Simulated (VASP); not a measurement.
# WS2 in VASP: relaxation of cell and atoms with PBEsol+D3(BJ)

Aim: the relaxation of cell and atoms of WS2 with PBEsol+D3(BJ).

Everything below comes from runs of VASP 6.6.1. Logs are shortened: lines on timing, memory, paths and dates and some standing lists are left out, and cuts for length are marked.

### Step 1. The sheet as given

The cell holds a sheet with vacuum, 3 atoms: a = 3.170 Å, b = 3.170 Å, c = 19.140 Å, α = 90.00°, β = 90.00°, γ = 120.00°.

The cell was built by a generator and needn't be a form met in nature.

### Step 2. Relaxation of cell and atoms, PBEsol+D3(BJ)

INCAR reads:

```
  PREC = Accurate
  ENCUT = 600
  EDIFF = 1E-6
  ISMEAR = 0
  SIGMA = 0.03
  LREAL = F
  LASPH = T
  NELM = 120
  ALGO = Normal
  ISIF = 3
  LWAVE = F
  LCHARG = F
  GGA = PS
  IVDW = 12
  IBRION = 2
  NSW = 60
  EDIFFG = -0.005
  LATTICE_CONSTRAINTS = .TRUE. .TRUE. .FALSE.
```

KPOINTS reads:

```
regular mesh
0
Gamma
  12 12 1
```

POSCAR reads:

```
WS2
1.0
    3.1700000000      0.0000000000      0.0000000000
   -1.5850000000      2.7453005300      0.0000000000
    0.0000000000      0.0000000000     19.1400000000
S W
2 1
Direct
    0.6666670000      0.3333330000      0.4179728300
    0.6666670000      0.3333330000      0.5820271700
    0.3333330000      0.6666670000      0.5000000000
```

Potentials or basis: VASP PAW PBE potentials, release 64 (S, W_sv).

On the command line:

```console
cat potpaw_PBE.64/S/POTCAR potpaw_PBE.64/W_sv/POTCAR > POTCAR
mpirun -np 1 vasp_std > vasp.out
```

OUTCAR:

```text
PREC = Accurate
   ENCUT = 600
   EDIFF = 1E-6
   ISMEAR = 0
   LREAL = F
   LASPH = T
   NELM = 120
   ISIF = 3
   GGA = PS
   IVDW = 12
   IBRION = 2
   NSW = 60
   EDIFFG = -0.005
 IVDW          = 12

 ion  position               nearest neighbor table
   1  0.667  0.333  0.418-   3 2.41   3 2.41   3 2.41
   2  0.667  0.333  0.582-   3 2.41   3 2.41   3 2.41
   3  0.333  0.667  0.500-   1 2.41   2 2.41   1 2.41   2 2.41   1 2.41   2 2.41

  LATTYP: Found a hexagonal cell.
 ALAT       =     3.1700000000
 C/A-ratio  =     6.0378548896

  Lattice vectors:

 A1 = (   3.1700000000,   0.0000000000,   0.0000000000)
 A2 = (  -1.5850000000,   2.7453005300,   0.0000000000)
 A3 = (   0.0000000000,   0.0000000000,  19.1400000000)

Analysis of symmetry for initial positions (statically):
=====================================================================
 Subroutine PRICEL returns:
 Original cell was already a primitive cell.

 Routine SETGRP: Setting up the symmetry group for a
 hexagonal supercell.

 Subroutine GETGRP returns: Found 12 space group operations
 (whereof 12 operations were pure point group operations)
 out of a pool of 24 trial point group operations.

The static configuration has the point symmetry D_3h.

Analysis of symmetry for dynamics (positions and initial velocities):
=====================================================================
 Subroutine PRICEL returns:
 Original cell was already a primitive cell.

 Routine SETGRP: Setting up the symmetry group for a
 hexagonal supercell.

 Subroutine GETGRP returns: Found 12 space group operations
 (whereof 12 operations were pure point group operations)
 out of a pool of 24 trial point group operations.

The dynamic configuration has the point symmetry D_3h.

 Subroutine INISYM returns: Found 12 space group operations
 (whereof 12 operations are pure point group operations),
 and found     1 'primitive' translations

----------------------------------------------------------------------------------------

                                     Primitive cell

  volume of cell :     166.5678

  direct lattice vectors                    reciprocal lattice vectors
     3.170000000  0.000000000  0.000000000     0.315457413  0.182129422  0.000000000
    -1.585000000  2.745300530  0.000000000     0.000000000  0.364258845  0.000000000
     0.000000000  0.000000000 19.140000000     0.000000000  0.000000000  0.052246604

  length of vectors
     3.170000000  3.170000000 19.140000000     0.364258845  0.364258845  0.052246604

  position of ions in fractional coordinates (direct lattice)
     0.666667000  0.333333000  0.417972830
     0.666667000  0.333333000  0.582027170
     0.333333000  0.666667000  0.500000000

  ion indices of the primitive-cell ions
   primitive index   ion index
                 1           1
                 2           2
                 3           3

----------------------------------------------------------------------------------------

 KPOINTS: regular mesh

Automatic generation of k-mesh.
 Grid dimensions read from file:
 generate k-points for:   12   12    1

 Generating k-lattice:

  Cartesian coordinates                     Fractional coordinates (reciprocal lattice)
     0.026288118  0.015177452  0.000000000     0.083333333  0.000000000  0.000000000
     0.000000000  0.030354904  0.000000000     0.000000000  0.083333333  0.000000000
     0.000000000  0.000000000  0.052246604     0.000000000  0.000000000  1.000000000

  Length of vectors
     0.030354904  0.030354904  0.052246604

  Shift w.r.t. Gamma in fractional coordinates (k-lattice)
     0.000000000  0.000000000  0.000000000

 Subroutine IBZKPT returns following result:
 ===========================================

 Found     19 irreducible k-points:

 Following reciprocal coordinates:
            Coordinates               Weight
  0.000000  0.000000  0.000000      1.000000
  0.083333  0.000000  0.000000      6.000000
  0.166667 -0.000000  0.000000      6.000000
  0.250000 -0.000000  0.000000      6.000000
  0.333333 -0.000000  0.000000      6.000000
  0.416667 -0.000000  0.000000      6.000000
[... 11 lines left out ...]
  0.333333  0.250000  0.000000     12.000000
  0.333333  0.333333  0.000000      2.000000
   k-points           NKPTS =     19   k-points in BZ     NKDIM =     19   number of bands    NBANDS=     17
   number of dos      NEDOS =    301   number of ions     NIONS =      3
   total plane-waves  NPLWV = 125440
   dimension x,y,z NGX =    28 NGY =   28 NGZ =  160
   dimension x,y,z NGXF=    56 NGYF=   56 NGZF=  320
   ions per type =               2   1
   NGX,Y,Z   is equivalent  to a cutoff of  14.68, 14.68, 13.90 a.u.
   NGXF,Y,Z  is equivalent  to a cutoff of  29.37, 29.37, 27.79 a.u.
 SYSTEM =  unknown system
   PREC   = accura    normal or accurate (medium, high low for compatibility)
   ISTART =      0    job   : 0-new  1-cont  2-samecut
   ICHARG =      2    charge: 1-file 2-atom 10-const
   ISPIN  =      1    spin polarized calculation?
   LNONCOLLINEAR =      F non collinear calculations
   LSORBIT =      F    spin-orbit coupling
   LASPH  =      T    aspherical Exc in radial PAW
   ENCUT  =  600.0 eV  44.10 Ry    6.64 a.u.   6.33  6.33 38.23*2*pi/ulx,y,z
   NELM   =    120;   NELMIN=  2; NELMDL= -5     # of ELM steps
   EDIFF  = 0.1E-05   stopping-criterion for ELM
   LREAL  =      F    real-space projection
   EDIFFG = -.5E-02   stopping-criterion for IOM
   NSW    =     60    number of steps for IOM
   IBRION =      2    ionic relax: 0-MD 1-quasi-New 2-CG
   NFREE  =      1    steps in history (QN), initial steepest desc. (CG)
   ISIF   =      3    stress and relaxation
   ISYM   =      2    0-nonsym 1-usesym 2-fastsym
   POTIM  = 0.5000    time-step for ionic-motion
   TEBEG  =    0.0;   TEEND  =   0.0 temperature during run
   PSTRESS=    0.0 pullay stress
   NELECT =      26.0000    total number of electrons
   NUPDOWN=      -1.0000    fix difference up-down
   EMIN   =  10.00;   EMAX   =-10.00  energy-range for DOS
   EFERMI =   0.00;   METHOD = LEGACY
   ISMEAR =     0;   SIGMA  =   0.03  broadening in eV -4-tet -1-fermi 0-gaus
   EFERMI_NEDOS =   21; number of points for ismear=-14 and -15
   IALGO  =     38    algorithm
   IMIX   =      4    mixing-type and parameters
     AMIX     =   0.40;   BMIX     =  1.00
     AMIX_MAG =   1.60;   BMIX_MAG =  1.00
  volume/ion in A,a.u.               =      55.52       374.69
  Fermi-wavevector in a.u.,A,eV,Ry     =   0.881459  1.665716 10.571325  0.776970
  Thomas-Fermi vector in A             =   2.001958
   LORBIT       =      0    0 simple, 1 ext, 2 COOP (PROOUT), +10 PAW based schemes
   GGA     = PS    functional components
   LHFCALC =     F    Hartree Fock is set to
   AEXX    =    0.0000 exact exchange contribution
   IVDW    =    12    specifies the selected vdW correction
   LEPSILON=     F    determine dielectric tensor
   LRPA    =     F    only Hartree local field effects (RPA)
 conjugate gradient relaxation of ions
 non-spin polarized calculation
 Gauss-broadening in eV      SIGMA  =   0.03
  energy-cutoff  :      600.00
  volume of cell :      166.57
 maximum number of plane-waves:      5595
 NGX is ok and might be reduce to    28
   NGX = 13   NGY = 13   NGZ = 77

--------------------------------------- Ionic step        1  -------------------------------------------

 number of electron      25.9999997 magnetization

 Free energy of the ion-electron system (eV)
  ---------------------------------------------------
  ext. energy  EPLUGINS =         0.00000000
  ---------------------------------------------------
  free energy    TOTEN  =       -25.24202281 eV

  energy without entropy =      -25.24202281  energy(sigma->0) =      -25.24202281

------------------------ aborting loop because EDIFF is reached ----------------------------------------

 Edisp (eV)   -0.73599

 E8    (eV) :    -0.4954

  FORCE on cell =-STRESS in cart. coord.  units (eV):
  Direction    XX          YY          ZZ          XY          YZ          ZX
  --------------------------------------------------------------------------------------
  -------------------------------------------------------------------------------------
  Total      -1.72582    -1.72582    -0.86358     0.00000     0.00000    -0.00000
  in kB     -16.60030   -16.60030    -8.30660     0.00000     0.00000    -0.00000
  external pressure =      -13.84 kB  Pullay stress =        0.00 kB
[... 100 lines left out ...]
  FREE ENERGIE OF THE ION-ELECTRON SYSTEM (eV)
  ---------------------------------------------------
  free  energy   TOTEN  =       -26.0010184466 eV

  energy  without entropy=      -26.0010184466  energy(sigma->0) =      -26.00101845

[... ionic steps 4 to 7 ...]

--------------------------------------- Ionic step        8  -------------------------------------------

 number of electron      26.0000000 magnetization

------------------------ aborting loop because EDIFF is reached ----------------------------------------

 Edisp (eV)   -0.75780

 E8    (eV) :    -0.5100
[... 71 lines left out ...]
  energy  without entropy=      -26.0022956690  energy(sigma->0) =      -26.00229567

--------------------------------------- Ionic step       10  -------------------------------------------

 number of electron      26.0000000 magnetization

 Free energy of the ion-electron system (eV)
  ---------------------------------------------------
  ext. energy  EPLUGINS =         0.00000000
  ---------------------------------------------------
  free energy    TOTEN  =       -25.24476776 eV

  energy without entropy =      -25.24476776  energy(sigma->0) =      -25.24476776

 E-fermi :  -1.2966     XC(G=0):  -4.1050

 val. band max:       -1.5956930266   @ k =   0.3333   0.3333   0.0000
 cond. band min:       0.3933483053   @ k =   0.1667   0.1667   0.0000
 fundamental gap:      1.9890413318
 Fermi energy:        -1.2966176803

 k-point     1 :       0.0000    0.0000    0.0000
  band No.  band energies     occupation
      1     -75.4761      2.00000
      2     -39.7730      2.00000
      3     -39.5528      2.00000
      4     -39.5528      2.00000
      5     -16.5596      2.00000
      6     -14.8687      2.00000
[... 9 lines left out ...]
     16       1.6036      0.00000
     17       1.6036      0.00000
[... 392 lines left out ...]
  FREE ENERGIE OF THE ION-ELECTRON SYSTEM (eV)
  ---------------------------------------------------
  free  energy   TOTEN  =       -26.0023260668 eV

  energy  without entropy=      -26.0023260668  energy(sigma->0) =      -26.00232607

 reached required accuracy - stopping structural energy minimisation
```

It took 3.9 min on 1 thread of Intel Xeon 6975P-C (Granite Rapids), shared host; peak memory 0.41 GiB.

What came out:

* Free energy: -26.0023 eV
* Relaxed volume: 53.95 Å³/atom
* Relaxed cell: a = 3.125 Å, b = 3.125 Å, c = 19.140 Å, α = 90.00°, β = 90.00°, γ = 120.00°
* Space group after relaxing (to 0.05 Å): P-6m2 (No. 187)
* Energy gained by relaxing: 8.1 meV/atom
* Ionic steps: 10
* Band gap on the k mesh: 1.99 eV, indirect (least direct gap 2.04 eV)
* Dispersion energy per atom: -0.253 eV

The path:
| step | energy change (eV) | largest force (eV/Å) | pressure (GPa) | volume (Å³) |
| --- | --- | --- | --- | --- |
| 1 | 0.0000 | 0.2691 | -1.38 | 166.57 |
| 2 | 0.0172 | 0.7020 | 2.26 | 157.45 |
| 3 | -0.0230 | 0.1292 | 0.08 | 162.56 |
| 4 | -0.0230 | 0.1374 | 0.10 | 162.48 |
| 5 | -0.0241 | 0.0531 | 0.05 | 162.04 |
| 6 | -0.0243 | 0.0068 | 0.01 | 161.72 |
| 7 | -0.0243 | 0.0049 | 0.02 | 161.78 |
| 8 | -0.0243 | 0.0082 | 0.03 | 161.79 |
| 9 | -0.0243 | 0.0138 | -0.06 | 161.98 |
| 10 | -0.0243 | 0.0016 | -0.01 | 161.84 |

Final structure:
```yaml
crystal:
  lattice:
    - [3.12472, 0.00000, 0.00000]
    - [-1.56236, 2.70609, 0.00000]
    - [0.00000, 0.00000, 19.14000]
  atoms:
    - { symbol: S, position: [0.66667, 0.33333, 0.41781] }
    - { symbol: S, position: [0.66667, 0.33333, 0.58219] }
    - { symbol: W, position: [0.33333, 0.66667, 0.50000] }
```

Levels at points of the mesh, in eV from the valence-band top:
```
           k point  band 11  band 12  band 13  band 14  band 15  band 16
(0.00, 0.00, 0.00)    -1.52    -1.52    -0.22     3.04     3.04     3.20
(0.50, 0.00, 0.00)    -2.26    -1.13    -0.99     3.11     3.48     4.09
```

Caveat: the PAW data sets were made with another functional, which shifts forces and pressure a little; spin-orbit coupling is left out, which moves the levels of the heavy elements.
